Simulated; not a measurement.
# (11,0) C nanotube: bands by functional and under strain, part 3 of 4

Wanted: the relaxed geometry and the bands of the (11,0) C nanotube.

DFT PBE, plane waves, PAW; relaxation of a wire's period (the session's first sound run).

So far, band gap (eV): step 3 (the wire at its relaxed period, PBE) 0.915; step 4 (LDA PBE, k-mesh 1×1×15) 0.914; step 5 (PBEsol PBE, k-mesh 1×1×15) 0.913; step 6 (r2SCAN PBE, cutoff 500 eV, k-mesh 1×1×15) 0.974.

### Step 8. At a strained period, period over the relaxed period 1.03, k-mesh 1×1×14

This step: DFT PBE, plane waves, PAW; relaxation at a fixed period.

The period is set to 1.03 times the relaxed one and the atoms relax within it: strain changes bond lengths and angles, which shifts the bands against each other. Against the first PBE run of this kind, the mesh along the wire has 14 points against 19.

The cell differs from the one that the last finished run ended in (c 4.270 → 4.398 Å).

The input, input.yaml:

```yaml
crystal:
  lattice:
    - [15.412, 0.0, 0.0]
    - [0.0, 15.324, 0.0]
    - [0.0, 0.0, 4.3980263891]
  atoms:
    - { symbol: C, position: [0.229233067, 0.579957955, 0.000342813] }
    - { symbol: C, position: [0.229233067, 0.420042045, 0.000342813] }
    - { symbol: C, position: [0.315205793, 0.714482247, 0.000341842] }
    - { symbol: C, position: [0.315205793, 0.285517753, 0.000341842] }
    - { symbol: C, position: [0.459840018, 0.780916225, 0.000343046] }
    - { symbol: C, position: [0.459840018, 0.219083775, 0.000343046] }
    - { symbol: C, position: [0.617225267, 0.758154874, 0.000342546] }
    - { symbol: C, position: [0.617225267, 0.241845126, 0.000342546] }
    - { symbol: C, position: [0.73739638, 0.653436149, 0.000343469] }
    - { symbol: C, position: [0.73739638, 0.346563851, 0.000343469] }
    - { symbol: C, position: [0.782198702, 0.5, 0.00034201] }
    - { symbol: C, position: [0.229233067, 0.579957955, 0.33299052] }
    - { symbol: C, position: [0.229233067, 0.420042045, 0.33299052] }
    - { symbol: C, position: [0.315205793, 0.714482247, 0.332991491] }
    - { symbol: C, position: [0.315205793, 0.285517753, 0.332991491] }
    - { symbol: C, position: [0.459840018, 0.780916225, 0.332990288] }
    - { symbol: C, position: [0.459840018, 0.219083775, 0.332990288] }
    - { symbol: C, position: [0.617225267, 0.758154874, 0.332990787] }
    - { symbol: C, position: [0.617225267, 0.241845126, 0.332990787] }
    - { symbol: C, position: [0.73739638, 0.653436149, 0.332989864] }
    - { symbol: C, position: [0.73739638, 0.346563851, 0.332989864] }
    - { symbol: C, position: [0.782198702, 0.5, 0.332991324] }
    - { symbol: C, position: [0.217801298, 0.5, 0.50034201] }
    - { symbol: C, position: [0.26260362, 0.653436149, 0.500343469] }
    - { symbol: C, position: [0.26260362, 0.346563851, 0.500343469] }
    - { symbol: C, position: [0.382774733, 0.758154874, 0.500342546] }
    - { symbol: C, position: [0.382774733, 0.241845126, 0.500342546] }
    - { symbol: C, position: [0.540159982, 0.780916225, 0.500343046] }
    - { symbol: C, position: [0.540159982, 0.219083775, 0.500343046] }
    - { symbol: C, position: [0.684794207, 0.714482247, 0.500341842] }
    - { symbol: C, position: [0.684794207, 0.285517753, 0.500341842] }
    - { symbol: C, position: [0.770766933, 0.579957955, 0.500342813] }
    - { symbol: C, position: [0.770766933, 0.420042045, 0.500342813] }
    - { symbol: C, position: [0.217801298, 0.5, 0.832991324] }
    - { symbol: C, position: [0.26260362, 0.653436149, 0.832989864] }
    - { symbol: C, position: [0.26260362, 0.346563851, 0.832989864] }
    - { symbol: C, position: [0.382774733, 0.758154874, 0.832990787] }
    - { symbol: C, position: [0.382774733, 0.241845126, 0.832990787] }
    - { symbol: C, position: [0.540159982, 0.780916225, 0.832990288] }
    - { symbol: C, position: [0.540159982, 0.219083775, 0.832990288] }
    - { symbol: C, position: [0.684794207, 0.714482247, 0.832991491] }
    - { symbol: C, position: [0.684794207, 0.285517753, 0.832991491] }
    - { symbol: C, position: [0.770766933, 0.579957955, 0.83299052] }
    - { symbol: C, position: [0.770766933, 0.420042045, 0.83299052] }
kpoints:
  mp_grid: { grid: [1, 1, 14] }
  band_path: { path: ["Γ", Z], npoints: 50 }
scf:
  occupations: { method: fermi_dirac, width: 0.05 }
hamiltonian:
  xc: pbe
relax:
  max_steps: 40
  f_tol: 0.02
output:
  stress: true
```

Launch:

```console
dft run input.yaml --threads 8 --pin off --max-ram 16384MiB --backend cpu --events-out ev --progress --plain --runs-dir out
```

Numbers of over 12 decimals in the logs are rounded to 6 here.

Log:

```text
Warning: output.stress: scf.convergence.dr2_threshold = 1e-7 eV (the SCF's general default) is looser than the 4.4e-9 eV advised for a printed stress (1e-10 eV for each atom of the cell: 44). What an SCF threshold leaves in a stress goes as its square root, and in the free energy as the threshold itself, and one threshold admits the most on a small cell: [figures from the program's tests cut] Every solve of this run  [...]
[...]
Crystal: 44 atoms, lattice volume = 1038.697 Å³
Basis set: ecut = 420 eV, 20323 PW (Γ), exchange–correlation on 216×216×60 points (8 copies of the dense FFT grid, shifted against one another)
Bands: 132, of which v1, the nominal top of the filled ones, is band 88 counted from 1 (87 counted from 0)
Symmetry: 8 space group operations
[...]
k-points: 8 of 14
[...]
SCF iter   1: F=—  HF=-11035.745027 eV  |F-HF|=—  |Δ(HF+E_count)|=         —  Δρ=2.32e-3  dr2=7.25e-2  ethr=1.77e-3  ⟨swp⟩=12.4  Hψ=7018  notcnv=0  defer=159
[...]
SCF iter   6: F=-11035.758616 eV  HF=-11035.758617 eV  |F-HF|=7.11e-7  |Δ(HF+E_count)|=   1.40e-6  Δρ=7.03e-6  dr2=1.32e-6  ethr=4.26e-9  ⟨swp⟩=2.8  Hψ=3098  notcnv=0
SCF 1 converged in 6 iterations: F = -11035.758616 eV  dr2 = 1.32e-6
[...]
relax step   1: F+E_penalty+E_count = -11035.75861604 eV  Δ(F+E_penalty+E_count) = +0.000e0 eV  max|allowed force component| = 2.458e-1 eV/Å  Δτ_max = 0.0000 Å  (6 SCF iters, dr2 threshold 1.00e-5 eV, accepted)
[...]
SCF iter   6: F=-11035.800177 eV  HF=-11035.800178 eV  |F-HF|=2.12e-7  |Δ(HF+E_count)|=   8.83e-6  Δρ=4.10e-6  dr2=3.02e-7  ethr=2.15e-9  ⟨swp⟩=3.0  Hψ=3505  notcnv=0
SCF 2 converged in 6 iterations: F = -11035.800177 eV  dr2 = 3.02e-7
[...]
relax step   2: F+E_penalty+E_count = -11035.80017749 eV  Δ(F+E_penalty+E_count) = -4.156e-2 eV  max|allowed force component| = 1.087e-1 eV/Å  Δτ_max = 0.0182 Å  (6 SCF iters, dr2 threshold 3.78e-6 eV, accepted)
SCF iter   1: F=—  HF=-11035.805078 eV  |F-HF|=—  |Δ(HF+E_count)|=         —  Δρ=9.19e-4  dr2=7.27e-3  ethr=4.22e-5  ⟨swp⟩=3.4  Hψ=2209  notcnv=0  defer=270
[...]
SCF iter   6: F=-11035.803633 eV  HF=-11035.803633 eV  |F-HF|=1.01e-8  |Δ(HF+E_count)|=   2.18e-7  Δρ=1.56e-6  dr2=2.96e-8  ethr=4.19e-10  ⟨swp⟩=4.0  Hψ=2939  notcnv=0
SCF 3 converged in 6 iterations: F = -11035.803633 eV  dr2 = 2.96e-8
[...]
relax step   3: F+E_penalty+E_count = -11035.80363314 eV  Δ(F+E_penalty+E_count) = -3.456e-3 eV  max|allowed force component| = 2.571e-2 eV/Å  Δτ_max = 0.0047 Å  (6 SCF iters, dr2 threshold 7.38e-7 eV, accepted)
SCF iter   1: F=—  HF=-11035.803264 eV  |F-HF|=—  |Δ(HF+E_count)|=         —  Δρ=1.82e-4  dr2=2.86e-4  ethr=1.20e-6  ⟨swp⟩=3.2  Hψ=2012  notcnv=0  defer=270
[...]
SCF iter   5: F=-11035.803823 eV  HF=-11035.803823 eV  |F-HF|=8.73e-9  |Δ(HF+E_count)|=   2.38e-7  Δρ=1.89e-6  dr2=3.96e-8  ethr=5.68e-11  ⟨swp⟩=3.5  Hψ=3605  notcnv=0
SCF 4 converged in 5 iterations: F = -11035.803823 eV  dr2 = 3.96e-8
[...]
relax step   4: F+E_penalty+E_count = -11035.80382313 eV  Δ(F+E_penalty+E_count) = -1.900e-4 eV  max|allowed force component| = 1.206e-4 eV/Å  Δτ_max = 0.0009 Å  (5 SCF iters, accepted)
[...]
the search or the solves at the SCF's close may have found levels that the self-consistency loop had missed (the run counts none). By its estimate they hold under 1e-12 electrons; where the run keeps them, the occupations were computed again with them
the band table was solved once a step of the walk had ended and its energy, with any forces and stress, was formed, with the checks that follow a solve (7519 applications of the Hamiltonian). They found nothing against the state; the energy, forces and stress were not computed again (output.eigenvalues in the input reference)
[...]
SCF converged after 5 iterations
Free energy (F): -11035.803823 eV
[...]
Internal energy: -11035.802977 eV  (E = F + TS)
E sigma→0 (E₀):  -11035.803400 eV
Entropy (-TS):   -0.000846 eV (-0.019 meV/atom)
Fermi energy:    -0.013534 eV
[...]
--- Forces (eV/Å), atoms counted from 1 ---
  atom   1  C     -0.00008034    -0.00001744    -0.00009750
  atom   2  C     -0.00008034     0.00001744    -0.00009750
  atom   3  C     -0.00002020     0.00008127    -0.00008086
  atom   4  C     -0.00002020    -0.00008127    -0.00008086
  atom   5  C      0.00002787     0.00006864    -0.00002113
  atom   6  C      0.00002787    -0.00006864    -0.00002113
  atom   7  C     -0.00002940     0.00009824    -0.00006831
  atom   8  C     -0.00002940    -0.00009824    -0.00006831
  atom   9  C      0.00008400     0.00001849    -0.00012057
  atom  10  C      0.00008400    -0.00001849    -0.00012057
  atom  11  C      0.00005424    -0.00000000    -0.00009687
  atom  12  C     -0.00008034    -0.00001744     0.00009750
  atom  13  C     -0.00008034     0.00001744     0.00009750
  atom  14  C     -0.00002020     0.00008127     0.00008086
  atom  15  C     -0.00002020    -0.00008127     0.00008086
  atom  16  C      0.00002787     0.00006864     0.00002113
  atom  17  C      0.00002787    -0.00006864     0.00002113
  atom  18  C     -0.00002940     0.00009824     0.00006831
  atom  19  C     -0.00002940    -0.00009824     0.00006831
  atom  20  C      0.00008400     0.00001849     0.00012057
  atom  21  C      0.00008400    -0.00001849     0.00012057
  atom  22  C      0.00005424    -0.00000000     0.00009687
  atom  23  C     -0.00005424     0.00000000    -0.00009687
  atom  24  C     -0.00008400     0.00001849    -0.00012057
  atom  25  C     -0.00008400    -0.00001849    -0.00012057
  atom  26  C      0.00002940     0.00009824    -0.00006831
  atom  27  C      0.00002940    -0.00009824    -0.00006831
  atom  28  C     -0.00002787     0.00006864    -0.00002113
  atom  29  C     -0.00002787    -0.00006864    -0.00002113
  atom  30  C      0.00002020     0.00008127    -0.00008086
  atom  31  C      0.00002020    -0.00008127    -0.00008086
  atom  32  C      0.00008034    -0.00001744    -0.00009750
  atom  33  C      0.00008034     0.00001744    -0.00009750
  atom  34  C     -0.00005424     0.00000000     0.00009687
  atom  35  C     -0.00008400     0.00001849     0.00012057
  atom  36  C     -0.00008400    -0.00001849     0.00012057
  atom  37  C      0.00002940     0.00009824     0.00006831
  atom  38  C      0.00002940    -0.00009824     0.00006831
  atom  39  C     -0.00002787     0.00006864     0.00002113
  atom  40  C     -0.00002787    -0.00006864     0.00002113
  atom  41  C      0.00002020     0.00008127     0.00008086
  atom  42  C      0.00002020    -0.00008127     0.00008086
  atom  43  C      0.00008034    -0.00001744     0.00009750
  atom  44  C      0.00008034     0.00001744     0.00009750
  max |Σ_I F_I| component: 1.08e-19 eV/Å
--- Stress (GPa, compression-positive) ---
       -0.001333      -0.000000       0.000000
       -0.000000      -0.001159       0.000000
        0.000000       0.000000     -10.912700
  P = ⅓ Tr σ = -3.6384 GPa (-36.384 kbar)
--- Band table (eV; the first three rows and the last of 8) ---
  k-point 0: bands = [... 84 lower, -0.9992, -0.9990, -0.2830, -0.2826, 0.2554, 0.2563, 0.6418, 0.6439, ... 40 higher]
  k-point 1: bands = [... 84 lower, -1.2371, -1.2369, -0.5628, -0.5622, 0.5210, 0.5217, 0.8868, 0.8890, ... 40 higher]
  k-point 2: bands = [... 84 lower, -1.6884, -1.6850, -1.0156, -1.0148, 0.9355, 0.9362, 1.4059, 1.4070, ... 40 higher]
  k-point 7: bands = [... 84 lower, -2.2669, -2.2669, -2.2663, -2.2663, 1.9013, 1.9013, 1.9073, 1.9073, ... 40 higher]
--- Relaxed structure (4 steps of the walk, 4 accepted, 0 SCFs on fresh bases) ---
  F+E_penalty+E_count = -11035.80382313 eV   max|allowed force component| = 1.206e-4 eV/Å
  atoms:
    - { symbol: C, position: [0.230606, 0.579559, 0.00106394] }
    - { symbol: C, position: [0.230606, 0.420441, 0.00106394] }
    - { symbol: C, position: [0.316135, 0.713421, 0.00106279] }
    - { symbol: C, position: [0.316135, 0.286579, 0.00106279] }
    - { symbol: C, position: [0.460041, 0.779535, 0.00106399] }
    - { symbol: C, position: [0.460041, 0.220465, 0.00106399] }
    - { symbol: C, position: [0.616638, 0.756883, 0.00106318] }
    - { symbol: C, position: [0.616638, 0.243117, 0.00106318] }
    - { symbol: C, position: [0.736196, 0.652673, 0.00106418] }
    - { symbol: C, position: [0.736196, 0.347327, 0.00106418] }
    - { symbol: C, position: [0.780767, 0.500000, 0.00106252] }
    - { symbol: C, position: [0.230606, 0.579559, 0.332269] }
    - { symbol: C, position: [0.230606, 0.420441, 0.332269] }
    - { symbol: C, position: [0.316135, 0.713421, 0.332271] }
    - { symbol: C, position: [0.316135, 0.286579, 0.332271] }
    - { symbol: C, position: [0.460041, 0.779535, 0.332269] }
    - { symbol: C, position: [0.460041, 0.220465, 0.332269] }
    - { symbol: C, position: [0.616638, 0.756883, 0.332270] }
    - { symbol: C, position: [0.616638, 0.243117, 0.332270] }
    - { symbol: C, position: [0.736196, 0.652673, 0.332269] }
    - { symbol: C, position: [0.736196, 0.347327, 0.332269] }
    - { symbol: C, position: [0.780767, 0.500000, 0.332271] }
    - { symbol: C, position: [0.219233, 0.500000, 0.501063] }
    - { symbol: C, position: [0.263804, 0.652673, 0.501064] }
    - { symbol: C, position: [0.263804, 0.347327, 0.501064] }
    - { symbol: C, position: [0.383362, 0.756883, 0.501063] }
    - { symbol: C, position: [0.383362, 0.243117, 0.501063] }
    - { symbol: C, position: [0.539959, 0.779535, 0.501064] }
    - { symbol: C, position: [0.539959, 0.220465, 0.501064] }
    - { symbol: C, position: [0.683865, 0.713421, 0.501063] }
    - { symbol: C, position: [0.683865, 0.286579, 0.501063] }
    - { symbol: C, position: [0.769394, 0.579559, 0.501064] }
    - { symbol: C, position: [0.769394, 0.420441, 0.501064] }
    - { symbol: C, position: [0.219233, 0.500000, 0.832271] }
    - { symbol: C, position: [0.263804, 0.652673, 0.832269] }
    - { symbol: C, position: [0.263804, 0.347327, 0.832269] }
    - { symbol: C, position: [0.383362, 0.756883, 0.832270] }
    - { symbol: C, position: [0.383362, 0.243117, 0.832270] }
    - { symbol: C, position: [0.539959, 0.779535, 0.832269] }
    - { symbol: C, position: [0.539959, 0.220465, 0.832269] }
    - { symbol: C, position: [0.683865, 0.713421, 0.832271] }
    - { symbol: C, position: [0.683865, 0.286579, 0.832271] }
    - { symbol: C, position: [0.769394, 0.579559, 0.832269] }
    - { symbol: C, position: [0.769394, 0.420441, 0.832269] }
```

It took 1.9 min on 8 threads of Arm Neoverse V1, shared host; peak memory 7 GiB; 15 min of CPU time.

Relaxation path:

```
step  energy less that of the first step (eV)  largest force component (eV/Å)
   1                                   0.0000                          0.2458
   2                                  -0.0416                          0.1087
   3                                  -0.0450                          0.0257
   4                                  -0.0452                          0.0001
```

The run keeps the 8 symmetry operations that it works with, so distortions that break them were not tested.

The atoms that moved most (Å):

| atom | dx | dy | dz | length |
| --- | --- | --- | --- | --- |
| C34 | 0.022 | 0.000 | -0.003 | 0.022 |
| C22 | -0.022 | 0.000 | -0.003 | 0.022 |
| C23 | 0.022 | 0.000 | 0.003 | 0.022 |
| C11 | -0.022 | 0.000 | 0.003 | 0.022 |
| C33 | -0.021 | 0.006 | 0.003 | 0.022 |
| C32 | -0.021 | -0.006 | 0.003 | 0.022 |
| C2 | 0.021 | 0.006 | 0.003 | 0.022 |
| C1 | 0.021 | -0.006 | 0.003 | 0.022 |

Numbers from this step:

- energy at zero smearing: -11035.8034 eV
- band gap: 0.5380 eV

The electronic bands at the labelled points (eV, zero at the Fermi level; v1 is the highest filled band, c1 the lowest empty one):

```
  point     v4     v3     v2     v1    c1    c2    c3    c4
      Γ  -0.99  -0.99  -0.27  -0.27  0.27  0.27  0.66  0.66
halfway  -1.75  -1.75  -1.71  -1.71  1.59  1.59  1.62  1.63
      Z  -2.25  -2.25  -2.25  -2.25  1.91  1.91  1.92  1.92
```

The gap is 0.538 eV, against 0.915 eV under PBE at the relaxed period.

### Step 9. Strain along the wire, period over the relaxed period 1.1, k-mesh 1×1×13

The period is set to 1.1 times the relaxed one and the atoms relax within it: strain changes bond lengths and angles, which shifts the bands against each other. Against the first PBE run of this kind, the mesh along the wire has 13 points against 19.

The cell differs from the one that the last finished run ended in (c 4.398 → 4.697 Å).

Changes to input.yaml since step 8:

```diff
@@ -4,3 +4,3 @@
     - [0.0, 15.324, 0.0]
-    - [0.0, 0.0, 4.3980263891]
+    - [0.0, 0.0, 4.6969213864]
   atoms:
@@ -51,3 +51,3 @@
 kpoints:
-  mp_grid: { grid: [1, 1, 14] }
+  mp_grid: { grid: [1, 1, 13] }
   band_path: { path: ["Γ", Z], npoints: 50 }
```

Log:

```text
[...]
Crystal: 44 atoms, lattice volume = 1109.288 Å³
Basis set: ecut = 420 eV, 21667 PW (Γ), exchange–correlation on 216×216×64 points (8 copies of the dense FFT grid, shifted against one another)
Bands: 132, of which v1, the nominal top of the filled ones, is band 88 counted from 1 (87 counted from 0)
Symmetry: 8 space group operations
[...]
- { symbol: C, position: [0.460403, 0.223006, -4.046313885064933e-5] }
    - { symbol: C, position: [0.615581, 0.754550, -4.165273355852946e-5] }
    - { symbol: C, position: [0.615581, 0.245450, -4.165273355852946e-5] }
[...]
- { symbol: C, position: [0.682198, 0.711482, 0.833373] }
    - { symbol: C, position: [0.682198, 0.288518, 0.833373] }
    - { symbol: C, position: [0.766955, 0.578838, 0.833372] }
    - { symbol: C, position: [0.766955, 0.421162, 0.833372] }
[key lines of the parts left out:]
SCF converged after 3 iterations
Free energy (F): -11026.600650 eV
Fermi energy:    -0.372490 eV
P = ⅓ Tr σ = -9.7270 GPa (-97.270 kbar)
```

Wall time 1.8 min (8 threads); peak memory 7.4 GiB; 14 min of CPU time.

[end of part 3 of 4]

[Logs are printed without paths, hosts, clocks, repeated set-up lines and the standing remarks that a program may print on its own settings, such as how far it seeks lower states.]

[Hosts, paths, dates, database ids (printed as entryN), source tags and the programs' standing remarks are cut or masked in the printed files.]
